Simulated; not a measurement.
A free-standing Janus 2H monolayer of ZrSSe, relaxed with r2SCAN: 9 runs in a PAW code, each a construction of maximally localised Wannier functions. The sheet's in-plane cell has a = 3.643 Å, b = 3.643 Å (γ = 120.0°), and its outermost atoms lie 3.23 Å apart along the normal. Zr is surrounded by 3 S at 2.58 Å and 3 Se at 2.72 Å; S is surrounded by 3 Zr at 2.58 Å; Se is surrounded by 3 Zr at 2.72 Å. The structure was generated, not taken from experiment, and needn't be the ground state; no magnetic order is allowed.

```yaml
crystal:
  lattice:
    - [3.64348, 0.00000, 0.00000]
    - [-1.82174, 3.15534, 0.00000]
    - [0.00000, 0.00000, 31.13415]
  atoms:
    - { symbol: Zr, position: [0.33333, 0.66667, 0.29157] }
    - { symbol: S, position: [0.66667, 0.33333, 0.33970] }
    - { symbol: Se, position: [0.66667, 0.33333, 0.23595] }
```
Periodic in the plane only; c spans the vacuum.

Windows count from the top of the filled bands; a dash means that no such window was set (without an outer window there is no disentanglement). Rows marked drawn have settings drawn at random (some not listed).

```tsv
functional	SCF mesh	trial orbitals	functions	mesh	window (eV)	frozen (eV)	settings	Ω total (Å²)	Ω invariant (Å²)	largest spread (Å²)	least projectability	interpolation miss of the model's filled bands (eV, to the nearest computed level)
PBE	6×6×1	S s, S p, Se s, Se p	8	6×6×1	–	–	chosen	14.84	12.81	2.12	0.64	0.020
PBE	6×6×1	S s, S p, Se s, Se p	8	12×12×1	–	–	chosen	15.52	13.50	2.24	0.64	0.001
PBE	6×6×1	S p, Se p	6	6×6×1	–	–	chosen	15.32	14.65	2.76	0.64	0.024
PBE	6×6×1	Zr d, S p, Se p	11	6×6×1	–	–	chosen	22.61	21.16	2.33	0.57	0.010
r2SCAN	6×6×1	S s, S p, Se s, Se p	8	6×6×1	–	–	chosen	14.32	12.36	2.03	0.65	0.015
r2SCAN	6×6×1	Zr d, S p, Se p	11	6×6×1	–	–	chosen	22.01	20.66	2.24	0.57	0.010
PBE+SOC	6×6×1	S s, S p, Se s, Se p	16	6×6×1	–	–	chosen	29.69	25.63	2.12	0.62	–
PBE+SOC	6×6×1	Zr d, S p, Se p	22	6×6×1	–	–	chosen	45.26	42.35	2.34	0.57	–
PBE	6×6×1	S s, S p, Se s, Se p	8	4×4×1	–	–	drawn	13.99	11.98	1.97	0.64	0.109
```

For S s, S p, Se s, Se p with PBE the spread goes 14.84 Å² (6×6×1), 15.52 Å² (12×12×1): finite differences on a coarse mesh understate it.

Only the levels marked +SOC include spin-orbit coupling.

Cost: 9 timed runs behind this (inputs of 3 atoms) took 3.4 to 8.5 s of wall time each (median 5.1 s), on one NVIDIA H100 GPU, with 2 threads of AMD EPYC 7R13 (Zen 3). The hosts were shared, so the times are rough. The program was a development build.
